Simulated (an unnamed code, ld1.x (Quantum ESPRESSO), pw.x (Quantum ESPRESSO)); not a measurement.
## cadmium (Cd): does the TM potential hold in the solid?

```
Element                 : cadmium (Cd)
Generator               : ld1.x (Quantum ESPRESSO) 7.5
Type                    : norm-conserving Troullier–Martins (Kleinman–Bylander form)
Functional              : PBE
Relativity              : scalar-relativistic
Frozen core             : [Kr]
Valence charge          : 12
Reference configuration : 4d10 5s2 5p0
Partial waves           : 5s (bound): rc 1.90 bohr; 5p (bound, empty): rc 3.50 bohr; 4d (bound): rc 1.45 bohr
Local potential         : the d channel
Core correction         : a·sin(br)/r model core inside 0.95 bohr
```

Atomic tests: cutoffs needed: 80 Ry and 120 Ry (the cutoffs (Ry, on a coarse ladder) from which the occupation-weighted sum of valence levels, in a spherical-Bessel basis at the reference potential, stays within 10 and 1 mRy of its value at 400 Ry); ghost test: ghost states, extra bound levels that the all-electron valence spectrum of the same l lacks: s at -138.6 eV, p at -42.5 eV; a true bound ghost makes a file unfit for plane-wave use (spherical-Bessel basis up to 400 Ry, 20 bohr box); configuration tests: 1 of 7 tests not solved or not reliable.

Crystal test: sc Cd in pw.x 7.5, no spin, 11³ k-points, Fermi–Dirac smearing 0.01 Ry, cutoffs 145/580 Ry. The reference is all-electron LAPW (unnamed code) with the same functional, mesh and smearing; V0 and B0 come from Birch–Murnaghan fits to the pressures at five volumes. Errors are pseudo minus all-electron; Δ is the rms difference of the E(V) curves that follow from these fits, minima aligned, over ±6 % about the mean V0. Mesh and smearing are coarse, so the numbers serve the comparison and aren't converged zero-temperature values; the lattice is a test structure that the element need not adopt.

| V (Å³/atom) | P all-electron (GPa) | P pseudo (GPa) |
| --- | --- | --- |
| 25.526 | 1.81 | -58.33 |
| 26.198 | 0.83 | -56.79 |
| 26.870 | -0.00 | -55.26 |
| 27.542 | -0.70 | -53.70 |
| 28.213 | -1.28 | -52.18 |

All-electron: a0 = 2.995 Å (V0 = 26.87 Å³/atom), B0 = 30.3 GPa.

Pseudopotential: mean pressure error (GPa): -55.38. The pressure does not cross zero within the volumes sampled, so no fit is given. The largest radius (3.50 bohr) exceeds half the bond length (2.83 bohr), so the spheres overlap, which is one possible source of error among others. This is a poor potential for the solid. The pseudo pressure rises with volume over the whole range, a mechanical instability. Note: ghost states, extra bound levels that the all-electron valence spectrum of the same l lacks: s at -138.6 eV, p at -42.5 eV. A true bound ghost makes a file unfit for plane-wave use. Atomic configuration tests: 1 of 7 tests not solved or not reliable.

At the middle volume, how do free energy and pressure move when the wave cutoff is lowered (ecutrho kept at four times it)?

```json
{"cutoff (Ry)": "65", "shift of F (meV/atom)": "+329.4", "shift of P (GPa)": "-1.25"}
{"cutoff (Ry)": "87", "shift of F (meV/atom)": "+200.1", "shift of P (GPa)": "-3.31"}
{"cutoff (Ry)": "116", "shift of F (meV/atom)": "+23.1", "shift of P (GPa)": "-1.09"}
```

The run at the middle volume (56 k-points, 25 iterations) took about 1.9 min on one core of a shared host (Neoverse-V1, 32 threads, 247 GiB, load 32).
